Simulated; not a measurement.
Method: DFT PBE, scalar-relativistic, plane waves, PAW. All cells share a 420 eV cutoff and Γ-centred k meshes spaced at most about 0.3 Å⁻¹ (about 0.25 or finer for metals, 2π included). No spin polarisation.

Each guess is relaxed in cell and atoms at zero pressure, on a coarse mesh first where it starts far from rest and then on a converged one. The steps can't lower the symmetry of the start, but it can rise. Energies are static (0 K, no zero-point motion).

Two unrelaxed guesses for TiW₃C₄:

Guess 1.

```xyz
8
Lattice="3.4634 0.0000 0.0000 0.0000 3.4634 0.0000 0.0000 0.0000 9.7960" Properties=species:S:1:pos:R:3 pbc="T T T"
Ti    1.7317    1.7317    4.8980
W     0.0000    0.0000    7.3470
W     1.7317    1.7317    0.0000
W     0.0000    0.0000    2.4490
C     0.0000    0.0000    0.0000
C     1.7317    1.7317    2.4490
C     0.0000    0.0000    4.8980
C     1.7317    1.7317    7.3470
```

Guess 2.

```xyz
8
Lattice="4.8980 0.0000 0.0000 0.0000 4.8980 0.0000 0.0000 0.0000 4.8980" Properties=species:S:1:pos:R:3 pbc="T T T"
Ti    2.4490    2.4490    2.4490
W     2.4490    0.0000    0.0000
W     0.0000    0.0000    2.4490
W     0.0000    2.4490    0.0000
C     0.0000    2.4490    2.4490
C     2.4490    2.4490    0.0000
C     0.0000    0.0000    0.0000
C     2.4490    0.0000    2.4490
```

Problem. Where do they end, and which end is lower?

Solution. Guess 2 ends lower, by 20 meV/atom. Guess 1: P4/mmm at 14.7 Å³/atom → P4/mmm at 10.4 Å³/atom; Guess 2: Pm-3m at 14.7 Å³/atom → Pm-3m at 10.4 Å³/atom. Counting C atoms around Ti and W (those within 1.25 times the shortest such distance or 1.15 times the sum of covalent radii), the end of guess 1 and the end of guess 2 both have Ti 6, W 6. End of guess 1. Conventional cell: a = 3.090 Å, c = 8.695 Å. Ti is surrounded by 6 C at 2.15–2.19 Å and 8 W at 3.04 Å; around W on a site of symmetry 4mm lie 6 C at 2.11–2.24 Å and 4 Ti at 3.04 Å; around C on a site of symmetry 4/mmm lie 6 W at 2.19–2.24 Å; 3 more sites not described. End of guess 2. Conventional cell: a = 4.360 Å. Ti has 6 C at 2.18 Å and 12 W at 3.08 Å; W is surrounded by 6 C at 2.18 Å, 4 Ti at 3.08 Å and 8 W at 3.08 Å; around C on a site of symmetry 4/mmm lie 2 Ti at 2.18 Å and 4 W at 2.18 Å; 1 more site not described.

Ends held by symmetry can be saddle points. Neither end is the lowest form computed: that has Ti and W ordered on tungsten carbide sites, space group P-6m2 (No. 187) and lies 63 meV/atom below the better end. The k mesh leaves some 4 meV/atom of noise in the energy of each metallic cell. These runs have no spin–orbit coupling, which can matter for W.

Some structure types and database cells were kept out of the candidates from the start, so a known form may be missing.
